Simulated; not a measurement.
input.yaml

```yaml
crystal:
  lattice:
    - [0.0, 3.6382731822, 3.6382731822]
    - [3.6382731822, 0.0, 3.6382731822]
    - [3.6382731822, 3.6382731822, 0.0]
  atoms:
    - { symbol: Tl, position: [0.125, 0.125, 0.125] }
    - { symbol: Tl, position: [0.875, 0.875, 0.875] }
hamiltonian:
  xc: revpbe
  pseudopotentials:
    kind: paw
    paw:
      Tl: "pseudopotentials/Tl.paw"
basis:
  ecutwfc: 420
  fft_grid_basis: typed
kpoints:
  mp_grid: { grid: [12, 12, 12], shift: [0, 0, 0] }
magnetization:
  spin_polarized: false
scf:
  occupations: { method: fermi_dirac, width: 0.1 }
output:
  stress: true
  write_density: true
  write_potential: true
  elf: true
  volumetric_format: npy
```

Output

```
Engine: dft, aarch64-unknown-linux-gnu
Pseudopotentials: kind: paw
Pseudopotential: Tl, paw, valence charge 13, recommended cutoff 420 eV (normal) 
Functional definition: revPBE
  parameter kappa = 1.245
  parameter beta = 0.06672455060314922
  exchange = pbe_x(kappa = kappa, mu = beta*pi^2/3)
  correlation = pbe_c(beta = beta)
Crystal: 2 atoms, lattice volume = 96.320 Å³
Basis set: ecut = 420 eV, 1893 PW (Γ)
Bands: 17, of which v1, the nominal top of the filled ones, is band 13 counted from 1 (12 counted from 0)
Symmetry: 48 space group operations
Space group: Fd-3m (ITA 227), of the structure as read, at distance tolerance 4.6e-5 Å
k-points: 72 of 1728
Non-local potential: Tl, projectors of the file, l = 0: 2, l = 1: 2, l = 2: 2, l = 3: 1
PAW form: soft (Blöchl's): semilocal exchange-correlation on the pseudo side does not see the compensation charge
PAW frozen core: Tl, regenerated for the run's functional, and the local potential with it (the file was generated under x = pbe(κ = 0.804, μ = 0.2195149727645171), c = pbe(β = 0.06672455060314922))
PAW one-centre angular grid: Tl, 590 points (default); XC on 64 Gauss nodes
Initial density: superposition of atomic densities (neutral atoms: chi_scale 0, normalization atom), corrected by the library's trained network
Initial wavefunctions: pseudopotential atomic-orbital guess
Functional: x = revpbe(κ = 1.245, μ = 0.2195149727645171), c = pbe(β = 0.06672455060314922)
SCF iter   1: F=—  HF=-22908.970581 eV  |F-HF|=—  |Δ(HF+E_count)|=         —  Δρ=8.72e-4  dr2=7.34e-4  ethr=1.77e-3  ⟨swp⟩=5.7  Hψ=6020  notcnv=0
SCF iter   2: F=—  HF=-22908.970429 eV  |F-HF|=—  |Δ(HF+E_count)|=   1.52e-4  Δρ=4.38e-4  dr2=2.35e-4  ethr=2.82e-6  ⟨swp⟩=2.0  Hψ=2947  notcnv=0
SCF iter   3: F=—  HF=-22908.970564 eV  |F-HF|=—  |Δ(HF+E_count)|=   1.35e-4  Δρ=2.38e-4  dr2=6.10e-5  ethr=9.04e-7  ⟨swp⟩=2.0  Hψ=2173  notcnv=0
SCF iter   4: F=—  HF=-22908.970587 eV  |F-HF|=—  |Δ(HF+E_count)|=   2.29e-5  Δρ=6.81e-5  dr2=9.05e-6  ethr=2.35e-7  ⟨swp⟩=2.0  Hψ=2168  notcnv=0
SCF iter   5: F=—  HF=-22908.970593 eV  |F-HF|=—  |Δ(HF+E_count)|=   5.77e-6  Δρ=1.54e-5  dr2=4.62e-7  ethr=3.48e-8  ⟨swp⟩=2.0  Hψ=1455  notcnv=0
SCF iter   6: F=-22908.970593 eV  HF=-22908.970593 eV  |F-HF|=1.49e-8  |Δ(HF+E_count)|=   2.69e-7  Δρ=2.20e-6  dr2=5.58e-9  ethr=3.85e-10  ⟨swp⟩=9.4  Hψ=8684  notcnv=0
SCF 1 converged in 6 iterations: F = -22908.970593 eV  dr2 = 5.58e-9
SCF converged after 6 iterations
Free energy (F): -22908.970593 eV
Harris-Foulkes:  -22908.970593 eV  (|F-HF|=1.49e-8)
Internal energy: -22908.905792 eV  (E = F + TS)
E sigma→0 (E₀):  -22908.938193 eV
Entropy (-TS):   -0.064800 eV (-32.400 meV/atom)
Fermi energy:    4.753001 eV
--- Per-component energies (eV) ---
  E_band       = -132.454933
  E_kinetic    = 665.440274
  E_local      = -2588.943933  (includes V_loc(G=0)·N_el)
  E_nonlocal   = 633.636273
  E_hartree    = 991.893340
  E_xc         = -460.423409
  E_vxc        = -281.411533  (∫ρ·V_xc dr)
  E_paw        = -20349.108217  (= ΣΔE_a)
  E_vpaw       = -544.964318  (= ΣTr[D̂ρ^β])
  E_aug_tail   = 0.000068  (compensation charges beyond the density's cutoff)
  E_ewald      = -1801.539950
  E_core_change = 0.139761  (= ΣΔE_core)
  E_smearing   = -0.064800  (= −TS)
  E_closure    = -0.000000  (closes the sum)
  Σ components = -22908.970593   (vs F -22908.970593, Δ=0.00e0)
--- Stress (GPa, compression-positive) ---
       -0.003937      -0.000000      -0.000000
        0.000000      -0.003937       0.000000
       -0.000000      -0.000000      -0.003937
  P = ⅓ Tr σ = -0.0039 GPa (-0.039 kbar)
--- Band table (eV; the first three rows and the last of 72) ---
  k-point 0: bands = ["-7.0996", "-7.0996", "-7.0996", "-7.0378", "-7.0378", "-6.6119", "-6.6119", "-6.6119", "-6.5677", "-6.5677", "-3.5970", "2.8150", "6.7162", "6.7162", "6.7162", "8.3772", "8.3772"]
  k-point 1: bands = ["-7.1087", "-7.1087", "-7.0986", "-7.0253", "-7.0253", "-6.6226", "-6.6226", "-6.6173", "-6.5586", "-6.5586", "-3.5415", "2.6219", "6.5396", "6.5891", "6.5891", "8.4014", "8.5302"]
  k-point 2: bands = ["-7.1239", "-7.1239", "-7.0959", "-7.0015", "-7.0015", "-6.6414", "-6.6414", "-6.6320", "-6.5439", "-6.5439", "-3.3787", "2.1170", "6.1423", "6.3197", "6.3197", "8.7970", "8.8509"]
  k-point 71: bands = ["-7.1913", "-7.1913", "-6.9426", "-6.9426", "-6.8199", "-6.8199", "-6.7612", "-6.7612", "-6.4618", "-6.4618", "-1.1624", "-1.1624", "4.0106", "4.0106", "8.6334", "8.6334", "9.8756"]
```

The revPBE equation of state behind this (2 atoms in its input) took 5.4 s of wall time on 2 threads (processor not recorded). The program was a development build.
